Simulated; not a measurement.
Method: DFT PBE, scalar-relativistic, plane waves, PAW. All cells share a 420 eV cutoff and Γ-centred k meshes spaced at most about 0.3 Å⁻¹ (2π included). No spin polarisation.

All energies are static (0 K, no zero-point motion).

Compare these two cells of GeSb2Te4, each relaxed at this level.

A.

```
Ge Sb Te
1.0
     2.14885    1.24064   14.13027
    -2.14885    1.24064   14.13027
     0.00000   -2.48128   14.13027
Ge Sb Te
1 2 4
Cartesian
  0.0000 0.0000 24.2163
  0.0000 0.0000 18.0557
  0.0000 0.0000 42.2936
  0.0000 0.0000 36.9374
  0.0000 0.0000 5.6358
  0.0000 0.0000 30.1376
  0.0000 0.0000 12.2869
```

B.

```
Ge Sb Te
1.0
     2.15413    1.24369   14.09883
    -2.15413    1.24369   14.09883
     0.00000   -2.48737   14.09883
Ge Sb Te
1 2 4
Direct
  0.00000 0.00000 0.00000
  0.42139 0.42139 0.42139
  0.57861 0.57861 0.57861
  0.12840 0.12840 0.12840
  0.29317 0.29317 0.29317
  0.70683 0.70683 0.70683
  0.87160 0.87160 0.87160
```

**Question.** Which placement of the atoms is lower in energy, and by how much?

**Answer.** B is lower, by 9 meV/atom. The two share one framework of sites and differ in which element sits where. A has space group R3m (No. 160), 32.3 Å³/atom and a gap of 0.33 eV on its mesh; B has space group R-3m (No. 166), 32.4 Å³/atom and a gap of 0.49 eV. Counting all near atoms (for each partner element, those within 1.25 times its shortest distance or 1.15 times the sum of covalent radii, where it is the nearest in units of that sum or under 1.3; a plus sign parts groups by distance over the sum of covalent radii; a slash parts the counts of unlike sites), A has Ge 3+3, Sb 6, Te 3/3+3/6 and B has Ge 6, Sb 6, Te 3/6. In A, Ge has 3 Te at 2.85 Å and 3 Te at 3.32 Å; Sb on its first site is surrounded by 3 Te at 3.01 Å and 3 Te at 3.22 Å; around Te on its first site lie 3 Ge at 2.85 Å; 4 more sites not described. In B, around Ge lie 6 Te at 3.01 Å; Sb is surrounded by 3 Te at 3.02 Å and 3 Te at 3.21 Å; Te on its first site has 3 Sb at 3.02 Å; 1 more site not described. Origin: A, reached from a Materials Project cell, among other starts; B, invented.

Weakly bound directions are ill-defined at this level, which has no dispersion term (R3m, R-3m), and this can change margins and order among such cells. Spin–orbit coupling, which can matter for Sb and Te, is left out. Kohn–Sham gaps at this level usually fall short of measured ones. The missing spin–orbit coupling can work the other way here. Cells relaxed within their symmetry can be saddle points.
